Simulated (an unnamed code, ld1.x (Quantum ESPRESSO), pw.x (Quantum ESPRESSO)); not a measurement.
**Se: does the PAW potential hold in the solid?**

ld1.x (Quantum ESPRESSO) 7.5 input, shortened:

```
&input
   title='Se', zed=34., rel=1, dft='PBESOL', iswitch=3,
   config='[Ar] 3d10 4s2 4p4 4d-2'
 /
 &inputp
   pseudotype=3, lpaw=.true., tm=.true., lloc=-2, rcloc=1.45,
   nlcc=.true., new_core_ps=.true., rcore=1.25,
   which_augfun='PSQ', rmatch_augfun_nc=.true.
 /
5
4S  1  0   2.00   0.00  1.30  1.50  0.0
4S  1  0   0.00   2.15  1.30  1.50  0.0
4P  2  1   4.00   0.00  1.15  1.50  0.0
4P  2  1   0.00   1.65  1.15  1.50  0.0
4D  3  2  -2.00   0.25  1.35  1.45  0.0
 &test
   configts(1)='4s2 4p4'
 /
```

Crystal test: bcc Se in pw.x 7.5, no spin, 14³ k-points, Fermi–Dirac smearing 0.01 Ry, cutoffs 45/400 Ry. The reference is all-electron LAPW (unnamed code) with the same functional, mesh and smearing; V0 and B0 come from Birch–Murnaghan fits to the pressures at five volumes. Errors are pseudo minus all-electron; Δ is the rms difference of the E(V) curves that follow from these fits, minima aligned, over ±6 % about the mean V0. Mesh and smearing are coarse, so the numbers serve the comparison and aren't converged zero-temperature values; the lattice is a test structure that the element need not adopt.

All-electron: a0 = 3.382 Å (V0 = 19.34 Å³/atom), B0 = 85.6 GPa.

How far does the potential miss the all-electron equation of state?

mean pressure error (GPa): -0.44; a0 (Å): 3.376; a0 error (%): -0.16; B0 error (%): +0.8; Δ (meV/atom): 1.8.

```csv
V (Å³/atom),P all-electron (GPa),P pseudo (GPa)
18.133,6.38,5.88
18.610,3.60,3.13
19.087,1.16,0.73
19.564,-0.96,-1.36
20.041,-2.81,-3.19
```

At the middle volume, how do free energy and pressure move when the wave cutoff is lowered (ecutrho held at 400 Ry)?

```json
{"cutoff (Ry)": "20", "shift of F (meV/atom)": "+83.1", "shift of P (GPa)": "-1.63"}
{"cutoff (Ry)": "27", "shift of F (meV/atom)": "+21.3", "shift of P (GPa)": "-0.23"}
{"cutoff (Ry)": "36", "shift of F (meV/atom)": "+6.8", "shift of P (GPa)": "-0.14"}
```

The run at the middle volume (104 k-points, 5 iterations) took about 6.3 s on one core of a shared host (Neoverse-V2, 32 threads, 247 GiB, load 13).
